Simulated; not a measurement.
**ScSbTe₄: competing structures**

Theory: DFT PBE, scalar-relativistic, plane waves, PAW. All cells share a 420 eV cutoff and Γ-centred k meshes spaced at most about 0.3 Å⁻¹ (about 0.25 or finer for metals, 2π included). No spin polarisation.

Energies over the elements count from the elements' standard structures at the same level, with no fitted energy shifts.

Temperature and zero-point effects are left out. Only the structures computed here compete, so a lower one can exist. Spin–orbit coupling, which can matter for Sb and Te, is left out. The reference form of Te is held partly by dispersion forces, which this level lacks.

Invented guesses were relaxed alike, and ends that match in structure were merged. ΔE counts from the first row. Coordination counts Sb or Te atoms around Sc (for each partner element, those within 1.25 times its shortest distance or 1.15 times the sum of covalent radii, where it is the nearest in units of that sum or under 1.3; the shortest distance is added where it exceeds 1.18 times the sum of covalent radii). The ends were matched against large subsets of the Crystallography Open Database and the Materials Project, so a missing match doesn't prove that a structure is unreported.

```json
{"#": "1", "reached from": "NaHoF4 type (P4/mmm)", "type and space group": "P4/mmm (No. 123)", "atoms": "6", "Å³/atom": "31.9", "coordination": "Sc 8", "ΔE (meV/atom)": "0", "gap on mesh (eV)": "0.00", "in databases": "no match"}
{"#": "2", "reached from": "LaAlCu4 type (P-6m2)", "type and space group": "P-6m2 (No. 187)", "atoms": "6", "Å³/atom": "29.8", "coordination": "Sc 12", "ΔE (meV/atom)": "451", "gap on mesh (eV)": "0.00", "in databases": "no match"}
{"#": "3", "reached from": "YbCdNi4 type (F-43m)", "type and space group": "F-43m (No. 216)", "atoms": "6", "Å³/atom": "29.4", "coordination": "Sc 16 from 3.7 Å", "ΔE (meV/atom)": "697", "gap on mesh (eV)": "0.00", "in databases": "no match"}
```

The lowest: Space group P4/mmm (No. 123), tetragonal, a = 5.072 Å, c = 7.437 Å. Sc is surrounded by 8 Te at 3.06 Å; Sb has 8 Te at 3.23 Å; Te is surrounded by 2 Sc at 3.06 Å, 2 Sb at 3.23 Å, 5 Te at 3.43–3.59 Å and 1 Te at 4.00 Å. Its energy over the elements is −0.34 eV/atom. It lies below the elements, which doesn't yet make it stable against other compounds or structures. An observed structure of this formula, if there is one, may be missing.

```cif
data_structure
_symmetry_space_group_name_H-M 'P4/mmm'
_symmetry_Int_Tables_number 123
_cell_length_a 5.0721
_cell_length_b 5.0721
_cell_length_c 7.4372
_cell_angle_alpha 90.000
_cell_angle_beta 90.000
_cell_angle_gamma 90.000
_cell_volume 191.33
loop_
_atom_site_label
_atom_site_type_symbol
_atom_site_symmetry_multiplicity
_atom_site_Wyckoff_symbol
_atom_site_fract_x
_atom_site_fract_y
_atom_site_fract_z
_atom_site_occupancy
Sc1 Sc 1 d 0.50000 0.50000 0.50000 1
Sb1 Sb 1 a 0.00000 0.00000 0.00000 1
Te1 Te 4 i 0.50000 0.00000 0.73084 1
```

The second: Space group P-6m2 (No. 187), hexagonal, a = 6.124 Å, c = 5.512 Å. Around Sc lie 6 Te at 3.26 Å, 3 Sb at 3.54 Å and 3 Te at 3.54 Å; Sb is surrounded by 3 Sc at 3.54 Å and 3 Te at 3.54 Å; Te on a site of symmetry -6m2 has 6 Te at 3.29 Å, 3 Sb at 3.54 Å and 3 Sc at 3.54 Å; around Te on a site of symmetry mm2 lie 4 Te at 3.02–3.10 Å, 2 Sc at 3.26 Å and 2 Te at 3.29 Å. Counting Sb or Te atoms around Sc, the first has Sc 8 and the second has Sc 12. The second holds Te–Te nets (shortest 3.02 Å); in the first the shortest Te–Te distance is 3.43 Å. Cells relaxed within their symmetry can be saddle points.

```yaml
crystal:
  lattice:
    - [6.12434, 0.00000, 0.00000]
    - [-3.06217, 5.30384, 0.00000]
    - [0.00000, 0.00000, 5.51230]
  atoms:
    - { symbol: Sc, position: [0.66667, 0.33333, 0.00000] }
    - { symbol: Sb, position: [0.00000, 0.00000, 0.00000] }
    - { symbol: Te, position: [0.33333, 0.66667, 0.00000] }
    - { symbol: Te, position: [0.50204, 0.49796, 0.50000] }
    - { symbol: Te, position: [0.50204, 0.00409, 0.50000] }
    - { symbol: Te, position: [0.99591, 0.49796, 0.50000] }
```

Some candidate types were left out of the draw beforehand, so a known form may be missing.
